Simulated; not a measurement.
**InGaP2: what a guessed cell relaxes into**

The task: take a trial cell of InGaP2 to zero force and stress.

Method: DFT PBE, scalar-relativistic, plane waves, PAW.

### 1 The structure to begin with

Symmetry: Pmm2, No. 25, orthorhombic system. Conventional cell: a = 5.367 Å, b = 5.515 Å, c = 2.750 Å, α = 90.00°, β = 90.00°, γ = 90.00°. Around In (site symmetry mm2) lie 4 P at 2.03 to 2.25 Å. Ga (site symmetry mm2) is surrounded by 2 Ga at 2.75 Å and 2 In at 2.86 Å. P (site symmetry m) is surrounded by 2 In at 2.03 to 2.25 Å and 1 P at 2.24 Å.

Structure file:

```
In Ga P
1.0
     5.36663    0.00000    0.00000
     0.00000    5.51547    0.00000
     0.00000    0.00000    2.74991
In Ga P
1 1 2
Cartesian
  0.0000 0.0000 0.4794
  2.6833 0.0000 2.2395
  0.0000 3.8765 1.6827
  0.0000 1.6389 1.6827
```

The cell is invented: random cell by space group and Wyckoff sites (Pmm2, No. 25). Lengths come from tabulated atomic sizes and are only a guess.

### 2 Probe: one point on a coarse mesh

Input file input.yaml:

```yaml
crystal:
  lattice:
    - [5.36663174, 0.0, 0.0]
    - [0.0, 5.5154675, 0.0]
    - [0.0, 0.0, 2.74990738]
  atoms:
    - { symbol: In, position: [0.0, 0.0, 0.17433703] }
    - { symbol: Ga, position: [0.5, 0.0, 0.81439457] }
    - { symbol: P, position: [0.0, 0.70285053, 0.61192494] }
    - { symbol: P, position: [0.0, 0.29714947, 0.61192494] }
basis:
  ecutwfc: 420
kpoints:
  mp_grid: { grid: [4, 4, 6] }
hamiltonian:
  xc: pbe
scf:
  occupations: { method: gaussian, width: 0.1 }
  lower_state_search: "off"
output:
  forces: true
  stress: true
  eigenvalues: true
```

Launch:

```console
dft run input.yaml --threads 1 --pin off --max-ram 2560MiB --backend cpu --events-out ev --progress --plain --runs-dir out
```

The log of the run, cut to the lines that bear on the results:

```text
[...]
SCF converged after 8 iterations
Free energy (F): -10883.088562 eV
[...]
E sigma→0 (E₀):  -10883.082683 eV
Entropy (-TS):   -0.011758 eV (-2.939 meV/atom)
Fermi energy:    9.160422 eV
[...]
--- Forces (eV/Å), atoms counted from 1 ---
  atom   1  In     0.00000000     0.00000000    -5.85136660
  atom   2  Ga     0.00000000     0.00000000    -0.44115024
  atom   3  P      0.00000000   -10.52173316     3.14624843
  atom   4  P      0.00000000    10.52173316     3.14624843
[...]
--- Stress (GPa, compression-positive) ---
        7.639709       0.000000       0.000000
        0.000000      77.603610       0.000000
        0.000000       0.000000      70.092187
  P = ⅓ Tr σ = 51.7785 GPa (517.785 kbar)
--- Band table (eV; the first three rows and the last of 36) ---
  k-point 0: bands = ["-8.7801", "-8.1430", "-7.8323", "-7.2840", "-6.8324", "-6.4065", "-6.3405", "-6.2153", "-6.1046", "-6.0922", "-5.2341", "-2.6800", "-0.2134", "2.7202", "2.9412", "7.6889", "8.6880", "9.3276", "10.4746", "11.0449", "12.4988", "13.9567"]
[...]
```

Run time: 5.4 s. Hardware: 1 thread of Intel Xeon Platinum 8488C (Sapphire Rapids), shared host; peak memory 0.4 GiB.

The probe gives pressure 51.8 GPa, largest force 10.98 eV/Å, gap on this mesh none (metal). A cheap, loose relaxation comes first.

### 3 Rough relaxation on the coarse mesh

Changes to input.yaml since step 2:

```diff
@@ -23 +23,6 @@
   eigenvalues: true
+relax:
+  adjacent_minimum: "off"
+  f_tol: 0.04
+  max_steps: 70
+  cell: { stress_tol: 0.4 }
```

Launch:

```console
dft run input.yaml --threads 1 --pin off --max-ram 2560MiB --backend cpu --events-out ev --progress --plain --runs-dir out
```

The log of the run:

```text
Warning: RAYON_NUM_THREADS=1 ignored (pool sized by the plan → 1); use --threads N
Engine: dft, x86_64-unknown-linux-gnu
Pseudopotentials: kind: paw
Pseudopotential: In, paw, valence charge 13, recommended cutoff 420 eV (normal), In.paw
Pseudopotential: Ga, paw, valence charge 13, recommended cutoff 420 eV (normal), Ga.paw
Pseudopotential: P, paw, valence charge 5, recommended cutoff 420 eV (normal), P.paw
Functional definition: PBE
  parameter kappa = 0.804
  parameter beta = 0.06672455060314922
  exchange = pbe_x(kappa = kappa, mu = beta*pi^2/3)
  correlation = pbe_c(beta = beta)
Crystal: 4 atoms, lattice volume = 81.396 Å³
Basis set: ecut = 420 eV, 1599 PW (Γ), exchange–correlation on 72×80×40 points (8 copies of the dense FFT grid, shifted against one another)
Bands: 22, of which v1, the nominal top of the filled ones, is band 18 counted from 1 (17 counted from 0)
Symmetry: 4 space group operations
Space group: Pmm2 (ITA 25), of the structure as read, at distance tolerance 4.3e-5 Å
k-points: 36 of 96 (time reversal used)
Non-local potential: In, projectors of the file, l = 0: 2, l = 1: 2, l = 2: 2, l = 3: 2
Non-local potential: Ga, projectors of the file, l = 0: 2, l = 1: 2, l = 2: 3, l = 3: 1
Non-local potential: P, projectors of the file, l = 0: 2, l = 1: 2, l = 2: 2
PAW form: soft (Blöchl's): semilocal exchange-correlation on the pseudo side does not see the compensation charge
PAW one-centre angular grid: In, 590 points (default); XC on 64 Gauss nodes
PAW one-centre angular grid: Ga, 590 points (default); XC on 64 Gauss nodes
PAW one-centre angular grid: P, 110 points (default); XC on 64 Gauss nodes
Initial density: superposition of atomic densities (neutral atoms: chi_scale 0, normalization atom), corrected by the library's trained network
Initial wavefunctions: pseudopotential atomic-orbital guess
Functional: x = pbe(κ = 0.804, μ = 0.2195149727645171), c = pbe(β = 0.06672455060314922)
SCF iter   1: F=—  HF=-10883.140415 eV  |F-HF|=—  |Δ(HF+E_count)|=         —  Δρ=8.50e-3  dr2=2.19e-1  ethr=1.77e-3  ⟨swp⟩=8.3  Hψ=4901  notcnv=0
preconditioner: auto → LDOS  [metal: Δε(μ)=0.018 eV  Ē_g=13.730 eV  σ=0.100 eV  W_gap=0.10  n_scr=14 (ndim 8)  ℏωp=24.7 eV  f_vac=0.112  D(μ)=2.40/eV (n_scr^D=12)  β→1.0]
SCF iter   2: F=—  HF=-10883.089538 eV  |F-HF|=—  |Δ(HF+E_count)|=   5.09e-2  Δρ=3.32e-3  dr2=1.33e-2  ethr=6.09e-4  ⟨swp⟩=2.7  Hψ=1358  notcnv=0  defer=7
SCF iter   3: F=—  HF=-10883.090443 eV  |F-HF|=—  |Δ(HF+E_count)|=   9.06e-4  Δρ=1.94e-3  dr2=6.05e-3  ethr=3.69e-5  ⟨swp⟩=2.5  Hψ=1398  notcnv=0  defer=7
SCF iter   4: F=—  HF=-10883.088631 eV  |F-HF|=—  |Δ(HF+E_count)|=   1.81e-3  Δρ=4.51e-4  dr2=1.05e-4  ethr=1.68e-5  ⟨swp⟩=2.1  Hψ=1288  notcnv=0  defer=7
SCF iter   5: F=—  HF=-10883.088583 eV  |F-HF|=—  |Δ(HF+E_count)|=   4.74e-5  Δρ=1.59e-4  dr2=2.62e-5  ethr=2.91e-7  ⟨swp⟩=2.4  Hψ=1385  notcnv=0  defer=7
SCF iter   6: F=—  HF=-10883.088561 eV  |F-HF|=—  |Δ(HF+E_count)|=   2.19e-5  Δρ=4.61e-5  dr2=3.13e-6  ethr=7.28e-8  ⟨swp⟩=2.0  Hψ=1300  notcnv=0  defer=7
SCF iter   7: F=—  HF=-10883.088562 eV  |F-HF|=—  |Δ(HF+E_count)|=   5.58e-7  Δρ=1.96e-5  dr2=6.58e-7  ethr=8.70e-9  ⟨swp⟩=2.0  Hψ=1466  notcnv=0  defer=7
SCF iter   8: F=-10883.088562 eV  HF=-10883.088562 eV  |F-HF|=2.16e-8  |Δ(HF+E_count)|=   5.08e-8  Δρ=5.02e-6  dr2=4.27e-8  ethr=2.78e-10  ⟨swp⟩=6.8  Hψ=4640  notcnv=0
SCF 1 converged in 8 iterations: F = -10883.088562 eV  dr2 = 4.27e-8
relax step   1: F+E_penalty+E_count = -10883.08856186 eV  Δ(F+E_penalty+E_count) = +0.000e0 eV  max|allowed force component| = 1.052e1 eV/Å  Δτ_max = 0.0000 Å  P = +51.779 GPa  Ω = 81.396 Å³  (8 SCF iters, dr2 threshold 1.00e-7 eV, accepted)
Crystal: 4 atoms, lattice volume = 89.589 Å³
Basis set: ecut = 420 eV, 1725 PW (Γ), exchange–correlation on 72×80×40 points (8 copies of the dense FFT grid, shifted against one another)
Initial density: handed on by an earlier stage of this run
Initial wavefunctions: those handed on with the density
iter 1 solved again at ethr=8.77e-4 eV; its pass at ethr=3.10e-3 eV (dr2=3.16e-1 eV) is discarded
SCF iter   1: F=—  HF=-10887.579468 eV  |F-HF|=—  |Δ(HF+E_count)|=         —  Δρ=1.54e-2  dr2=3.15e-1  ethr=8.77e-4  ⟨swp⟩=1.1  Hψ=5798  notcnv=0
preconditioner: auto → LDOS  [metal: Δε(μ)=0.016 eV  Ē_g=13.269 eV  σ=0.100 eV  W_gap=0.09  n_scr=14 (ndim 8)  ℏωp=23.5 eV  f_vac=0.125  D(μ)=3.04/eV (n_scr^D=22)  β→1.0]
SCF iter   2: F=—  HF=-10887.534535 eV  |F-HF|=—  |Δ(HF+E_count)|=   4.49e-2  Δρ=1.19e-2  dr2=1.79e-1  ethr=8.76e-4  ⟨swp⟩=3.4  Hψ=1746  notcnv=0
SCF iter   3: F=—  HF=-10887.482257 eV  |F-HF|=—  |Δ(HF+E_count)|=   5.23e-2  Δρ=1.48e-3  dr2=1.56e-3  ethr=4.99e-4  ⟨swp⟩=2.6  Hψ=1740  notcnv=0
SCF iter   4: F=—  HF=-10887.482254 eV  |F-HF|=—  |Δ(HF+E_count)|=   3.71e-6  Δρ=5.14e-4  dr2=2.22e-4  ethr=4.33e-6  ⟨swp⟩=2.5  Hψ=1561  notcnv=0
SCF iter   5: F=—  HF=-10887.482217 eV  |F-HF|=—  |Δ(HF+E_count)|=   3.63e-5  Δρ=1.00e-4  dr2=9.63e-6  ethr=6.18e-7  ⟨swp⟩=2.0  Hψ=1444  notcnv=0
SCF iter   6: F=—  HF=-10887.482220 eV  |F-HF|=—  |Δ(HF+E_count)|=   2.77e-6  Δρ=3.22e-5  dr2=7.74e-7  ethr=2.67e-8  ⟨swp⟩=2.1  Hψ=1459  notcnv=0
SCF iter   7: F=-10887.482220 eV  HF=-10887.482220 eV  |F-HF|=4.38e-7  |Δ(HF+E_count)|=   1.41e-7  Δρ=1.72e-5  dr2=2.11e-7  ethr=1.11e-9  ⟨swp⟩=8.7  Hψ=4420  notcnv=0
SCF 2 converged in 7 iterations: F = -10887.482220 eV  dr2 = 2.11e-7
relax step   2: F+E_penalty+E_count = -10887.48221984 eV  Δ(F+E_penalty+E_count) = -4.394e0 eV  max|allowed force component| = 3.211e0 eV/Å  Δτ_max = 0.1260 Å  P = +24.483 GPa  Ω = 89.589 Å³  energy of the carried Pulay correction = -3.587e-3 eV  (7 SCF iters, dr2 threshold 4.00e-7 eV, accepted)
Crystal: 4 atoms, lattice volume = 98.783 Å³
Basis set: ecut = 420 eV, 1923 PW (Γ), exchange–correlation on 72×80×40 points (8 copies of the dense FFT grid, shifted against one another)
iter 1 solved again at ethr=2.66e-4 eV; its pass at ethr=3.10e-3 eV (dr2=9.56e-2 eV) is discarded
SCF iter   1: F=—  HF=-10888.957917 eV  |F-HF|=—  |Δ(HF+E_count)|=         —  Δρ=7.33e-3  dr2=9.61e-2  ethr=2.66e-4  ⟨swp⟩=1.1  Hψ=6027  notcnv=0
preconditioner: auto → LDOS  [metal: Δε(μ)=0.038 eV  Ē_g=12.823 eV  σ=0.100 eV  W_gap=0.21  n_scr=14 (ndim 8)  ℏωp=22.4 eV  f_vac=0.138  D(μ)=2.95/eV (n_scr^D=14)  β→1.0]
SCF iter   2: F=—  HF=-10888.935808 eV  |F-HF|=—  |Δ(HF+E_count)|=   2.21e-2  Δρ=4.88e-3  dr2=3.63e-2  ethr=2.66e-4  ⟨swp⟩=2.2  Hψ=1596  notcnv=0
SCF iter   3: F=—  HF=-10888.929430 eV  |F-HF|=—  |Δ(HF+E_count)|=   6.38e-3  Δρ=1.24e-3  dr2=2.37e-3  ethr=1.01e-4  ⟨swp⟩=2.2  Hψ=1516  notcnv=0
SCF iter   4: F=—  HF=-10888.929093 eV  |F-HF|=—  |Δ(HF+E_count)|=   3.37e-4  Δρ=3.78e-4  dr2=1.69e-4  ethr=6.57e-6  ⟨swp⟩=2.2  Hψ=1500  notcnv=0
SCF iter   5: F=—  HF=-10888.929112 eV  |F-HF|=—  |Δ(HF+E_count)|=   1.93e-5  Δρ=1.21e-4  dr2=2.78e-5  ethr=4.70e-7  ⟨swp⟩=2.0  Hψ=1451  notcnv=0
SCF iter   6: F=—  HF=-10888.929107 eV  |F-HF|=—  |Δ(HF+E_count)|=   5.48e-6  Δρ=4.10e-5  dr2=3.27e-6  ethr=7.72e-8  ⟨swp⟩=2.0  Hψ=1440  notcnv=0
SCF iter   7: F=—  HF=-10888.929107 eV  |F-HF|=—  |Δ(HF+E_count)|=   1.11e-7  Δρ=3.19e-5  dr2=8.83e-7  ethr=9.09e-9  ⟨swp⟩=2.1  Hψ=1481  notcnv=0
SCF iter   8: F=-10888.929106 eV  HF=-10888.929106 eV  |F-HF|=1.87e-8  |Δ(HF+E_count)|=   4.98e-7  Δρ=7.88e-6  dr2=9.26e-8  ethr=1.11e-9  ⟨swp⟩=7.8  Hψ=4310  notcnv=0
SCF 3 converged in 8 iterations: F = -10888.929106 eV  dr2 = 9.26e-8
relax step   3: F+E_penalty+E_count = -10888.92910607 eV  Δ(F+E_penalty+E_count) = -1.447e0 eV  max|allowed force component| = 1.991e0 eV/Å  Δτ_max = 0.0489 Å  P = +11.484 GPa  Ω = 98.783 Å³  energy of the carried Pulay correction = -7.226e-3 eV  (8 SCF iters, dr2 threshold 4.00e-7 eV, accepted)
[... from here on, the SCF cycles and remarks between the steps are left out ...]
relax step   4: F+E_penalty+E_count = -10889.67183552 eV  Δ(F+E_penalty+E_count) = -7.427e-1 eV  max|allowed force component| = 9.978e-1 eV/Å  Δτ_max = 0.0644 Å  P = +4.441 GPa  Ω = 106.229 Å³  energy of the carried Pulay correction = -9.916e-3 eV  (6 SCF iters, dr2 threshold 4.00e-7 eV, accepted)
relax step   5: F+E_penalty+E_count = -10889.95616821 eV  Δ(F+E_penalty+E_count) = -2.843e-1 eV  max|allowed force component| = 5.433e-1 eV/Å  Δτ_max = 0.1074 Å  P = +2.271 GPa  Ω = 106.154 Å³  energy of the carried Pulay correction = -9.890e-3 eV  (6 SCF iters, dr2 threshold 4.00e-7 eV, accepted)
relax step   6: F+E_penalty+E_count = -10890.01080665 eV  Δ(F+E_penalty+E_count) = -5.464e-2 eV  max|allowed force component| = 7.948e-1 eV/Å  Δτ_max = 0.0636 Å  P = +0.515 GPa  Ω = 110.423 Å³  energy of the carried Pulay correction = -1.134e-2 eV  (7 SCF iters, dr2 threshold 4.00e-7 eV, accepted)
relax step   7: F+E_penalty+E_count = -10890.02617812 eV  Δ(F+E_penalty+E_count) = -1.537e-2 eV  max|allowed force component| = 1.233e-1 eV/Å  Δτ_max = 0.0205 Å  P = -0.277 GPa  Ω = 110.391 Å³  energy of the carried Pulay correction = -1.133e-2 eV  (6 SCF iters, dr2 threshold 4.00e-7 eV, accepted)
relax step   8: F+E_penalty+E_count = -10890.02760038 eV  Δ(F+E_penalty+E_count) = -1.422e-3 eV  max|allowed force component| = 1.043e-2 eV/Å  Δτ_max = 0.0030 Å  P = -0.002 GPa  Ω = 110.275 Å³  energy of the carried Pulay correction = -1.129e-2 eV  (5 SCF iters, dr2 threshold 4.00e-7 eV, accepted)
relax step   9: F+E_penalty+E_count = -10890.13946632 eV  Δ(F+E_penalty+E_count) = -1.119e-1 eV  max|allowed force component| = 9.172e-3 eV/Å  Δτ_max = 0.0000 Å  P = +1.441 GPa  Ω = 110.275 Å³  stress off target by 3.12e0 GPa  SCF on the basis re-selected at this cell (its energy is not comparable with the rows above)  (7 SCF iters)
relax step  10: F+E_penalty+E_count = -10890.17383546 eV  Δ(F+E_penalty+E_count) = -3.437e-2 eV  max|allowed force component| = 2.163e-2 eV/Å  Δτ_max = 0.0196 Å  P = +0.632 GPa  Ω = 112.499 Å³  energy of the carried Pulay correction = -4.287e-4 eV  (5 SCF iters, dr2 threshold 4.00e-7 eV, accepted)
relax step  11: F+E_penalty+E_count = -10890.17629157 eV  Δ(F+E_penalty+E_count) = -2.456e-3 eV  max|allowed force component| = 1.012e-1 eV/Å  Δτ_max = 0.0291 Å  P = -0.237 GPa  Ω = 115.235 Å³  energy of the carried Pulay correction = -1.050e-3 eV  (6 SCF iters, dr2 threshold 4.00e-7 eV, accepted)
relax step  12: F+E_penalty+E_count = -10890.18316195 eV  Δ(F+E_penalty+E_count) = -6.870e-3 eV  max|allowed force component| = 2.923e-2 eV/Å  Δτ_max = 0.0145 Å  P = -0.121 GPa  Ω = 114.312 Å³  energy of the carried Pulay correction = -8.235e-4 eV  (5 SCF iters, dr2 threshold 4.00e-7 eV, accepted)
iter 1 solved again at ethr=3.76e-7 eV; its pass at ethr=3.10e-3 eV (dr2=1.35e-4 eV) is discarded
SCF iter   1: F=—  HF=-10890.177772 eV  |F-HF|=—  |Δ(HF+E_count)|=         —  Δρ=3.32e-4  dr2=4.21e-6  ethr=3.76e-7  ⟨swp⟩=4.4  Hψ=6723  notcnv=0
preconditioner: auto → LDOS  [metal: Δε(μ)=0.032 eV  Ē_g=12.340 eV  σ=0.100 eV  W_gap=0.18  n_scr=20 (ndim 8)  ℏωp=20.8 eV  f_vac=0.129  D(μ)=1.61/eV (n_scr^D=8)  β→1.0]
SCF iter   2: F=—  HF=-10890.184008 eV  |F-HF|=—  |Δ(HF+E_count)|=   6.24e-3  Δρ=2.49e-5  dr2=8.81e-7  ethr=1.17e-8  ⟨swp⟩=3.4  Hψ=1673  notcnv=0
SCF iter   3: F=—  HF=-10890.184012 eV  |F-HF|=—  |Δ(HF+E_count)|=   4.25e-6  Δρ=1.06e-5  dr2=1.26e-7  ethr=2.45e-9  ⟨swp⟩=2.7  Hψ=1430  notcnv=0
SCF iter   4: F=—  HF=-10890.184016 eV  |F-HF|=—  |Δ(HF+E_count)|=   4.28e-6  Δρ=6.00e-6  dr2=3.24e-8  ethr=3.50e-10  ⟨swp⟩=2.6  Hψ=1494  notcnv=0
SCF iter   5: F=—  HF=-10890.184016 eV  |F-HF|=—  |Δ(HF+E_count)|=   7.82e-8  Δρ=1.73e-6  dr2=2.05e-9  ethr=7.11e-12  ⟨swp⟩=5.9  Hψ=4488  notcnv=0
SCF iter   6: F=-10890.184016 eV  HF=-10890.184016 eV  |F-HF|=1.20e-10  |Δ(HF+E_count)|=   1.23e-9  Δρ=3.18e-7  dr2=1.45e-10  ethr=5.70e-12  ⟨swp⟩=4.5  Hψ=2923  notcnv=0
SCF 13 converged in 6 iterations: F = -10890.184016 eV  dr2 = 1.45e-10
relax step  13: F+E_penalty+E_count = -10890.18401637 eV  Δ(F+E_penalty+E_count) = -8.544e-4 eV  max|allowed force component| = 2.905e-2 eV/Å  Δτ_max = 0.0000 Å  P = -0.126 GPa  Ω = 114.312 Å³  stress off target by 3.56e-1 GPa  SCF on the basis re-selected at this cell (its energy is not comparable with the rows above)  (6 SCF iters)
basis re-selected at this cell: Δ(F+E_penalty+E_count) = -8.544e-4 eV, ΔP = -0.004 GPa vs the last step (what re-selecting the basis moved, of the pressure what is left beyond the Pulay correction that the steps carried, after the strain that the cell walked since its last selection, with what the two solves' SCF thresholds leave and, on support functions, any second-order correction that the steps lacked; it is no measure of the basis error at this ecutwfc). This SCF's stress stands 3.56e-1 GPa from its target on what of the cell is left free (relax.cell.stress_tol is 4.00e-1 GPa) and its largest allowed force component is 2.90e-2 eV/Å (relax.f_tol is 4.00e-2 eV/Å): within both
SCF converged after 6 iterations
Free energy (F): -10890.184016 eV
Harris-Foulkes:  -10890.184016 eV  (|F-HF|=1.20e-10)
Internal energy: -10890.175980 eV  (E = F + TS)
E sigma→0 (E₀):  -10890.179998 eV
Entropy (-TS):   -0.008037 eV (-2.009 meV/atom)
Fermi energy:    5.000184 eV
--- Per-component energies (eV) ---
  E_band       = -194.984022
  E_kinetic    = 490.494942
  E_local      = -4671.853173  (includes V_loc(G=0)·N_el)
  E_nonlocal   = 855.925388
  E_hartree    = 2061.489539
  E_xc         = -404.552201
  E_vxc        = -274.369669  (∫ρ·V_xc dr)
  E_paw        = -7275.513757  (= ΣΔE_a)
  E_vpaw       = -718.161227  (= ΣTr[D̂ρ^β])
  E_aug_tail   = -0.000083  (compensation charges beyond the density's cutoff)
  E_ewald      = -1946.166636
  E_smearing   = -0.008037  (= −TS)
  E_closure    = 0.000000  (closes the sum)
  Σ components = -10890.184016   (vs F -10890.184016, Δ=0.00e0)
--- Forces (eV/Å), atoms counted from 1 ---
  atom   1  In     0.00000000     0.00000000    -0.00616119
  atom   2  Ga     0.00000000     0.00000000    -0.00344658
  atom   3  P      0.00000000    -0.02904900     0.00480401
  atom   4  P      0.00000000     0.02904900     0.00480401
  max |Σ_I F_I| component: 2.52e-7 eV/Å
--- Stress (GPa, compression-positive) ---
       -0.355899       0.000000       0.000000
        0.000000      -0.202309       0.000000
        0.000000       0.000000       0.181203
  P = ⅓ Tr σ = -0.1257 GPa (-1.257 kbar)
--- Band table (eV; the first three rows and the last of 36) ---
  k-point 0: bands = ["-10.2889", "-10.2214", "-10.1997", "-10.1614", "-10.1565", "-9.8225", "-9.5593", "-9.4721", "-9.3910", "-9.3693", "-7.6091", "-3.7035", "-3.6586", "0.8444", "1.6123", "3.5801", "4.5189", "5.0645", "5.0864", "6.1956", "7.4843", "9.0819"]
  k-point 1: bands = ["-10.2513", "-10.1986", "-10.1941", "-10.1778", "-10.1686", "-9.6865", "-9.5436", "-9.4681", "-9.4674", "-9.4478", "-7.3384", "-3.3305", "-3.2546", "1.1516", "2.0073", "3.9892", "4.1889", "4.6274", "5.3588", "5.4427", "7.0847", "7.9944"]
  k-point 2: bands = ["-10.2104", "-10.2088", "-10.1907", "-10.1830", "-10.1278", "-9.6140", "-9.6010", "-9.5205", "-9.4577", "-9.4015", "-6.6709", "-2.3644", "-2.0434", "1.3349", "2.2064", "2.9428", "3.8122", "4.0888", "5.2068", "6.0344", "6.0727", "6.8359"]
  k-point 35: bands = ["-10.2617", "-10.2558", "-10.2319", "-10.1892", "-10.1084", "-9.6775", "-9.5913", "-9.4481", "-9.4437", "-9.2443", "-6.1422", "-2.1328", "0.3524", "1.1320", "1.1759", "2.5255", "2.6786", "3.2377", "3.3786", "5.5683", "6.8016", "7.7618"]
--- Relaxed structure (11 steps of the walk, 11 accepted, 2 SCFs on fresh bases) ---
  F+E_penalty+E_count = -10890.18401637 eV   max|allowed force component| = 2.905e-2 eV/Å   (the final SCF, on the basis selected at the relaxed cell)
  cell:  # Å, volume = 114.3119 Å³
    - [5.216106583507409, 0.0, 0.0]
    - [0.0, 7.117938132391125, 0.0]
    - [0.0, 0.0, 3.078864669865125]
  atoms:
    - { symbol: In, position: [-5.432133470815109e-35, 0.0, 0.18056935211088185] }
    - { symbol: Ga, position: [0.49999999999999994, 0.0, 0.715141237784473] }
    - { symbol: P, position: [1.8434207778379017e-35, 0.6421799029810557, 0.6584354450523223] }
    - { symbol: P, position: [9.020846163792317e-35, 0.35782009701894424, 0.6584354450523223] }
```

It took 88 s on 1 thread of Intel Xeon Platinum 8488C (Sapphire Rapids), shared host; peak memory 0.47 GiB.

Step by step:

| step | energy from step 1 (eV/cell) | largest force component (eV/Å) | pressure (GPa) | volume (Å³) |
| --- | --- | --- | --- | --- |
| 1 | 0.0000 | 10.5217 | 51.78 | 81.40 |
| 2 | -4.3937 | 3.2107 | 24.48 | 89.59 |
| 3 | -5.8405 | 1.9913 | 11.48 | 98.78 |
| 4 | -6.5833 | 0.9978 | 4.44 | 106.23 |
| 5 | -6.8676 | 0.5433 | 2.27 | 106.15 |
| 6 | -6.9222 | 0.7948 | 0.52 | 110.42 |
| 7 | -6.9376 | 0.1233 | -0.28 | 110.39 |
| 8 | -6.9390 | 0.0104 | 0.00 | 110.27 |
| 9 | -7.0509 | 0.0092 | 1.44 | 110.27 |
| 10 | -7.0853 | 0.0216 | 0.63 | 112.50 |
| 11 | -7.0877 | 0.1012 | -0.24 | 115.24 |
| 12 | -7.0946 | 0.0292 | -0.12 | 114.31 |
| 13 | -7.0955 | 0.0290 | -0.13 | 114.31 |

Step 1 is the start. Steps 9, 13 each repeat the geometry before them on a plane-wave basis chosen anew, so the energy can jump there without any move.

|  | before | after | change |
| --- | --- | --- | --- |
| a (Å) | 5.367 | 5.216 | -2.8 % |
| b (Å) | 5.515 | 7.118 | +29.1 % |
| c (Å) | 2.750 | 3.079 | +12.0 % |
| volume (Å³/atom) | 20.35 | 28.58 | +40.4 % |
| shortest distance (Å) | 2.033 | 2.024 | -0.5 % |
| space group (0.01 Å) | Pmm2 | Pmm2 | same |

Forces and stress were held to the start's 4 operations: a distortion of lower symmetry was not tested.

(Part 1 of 2 ends here.)
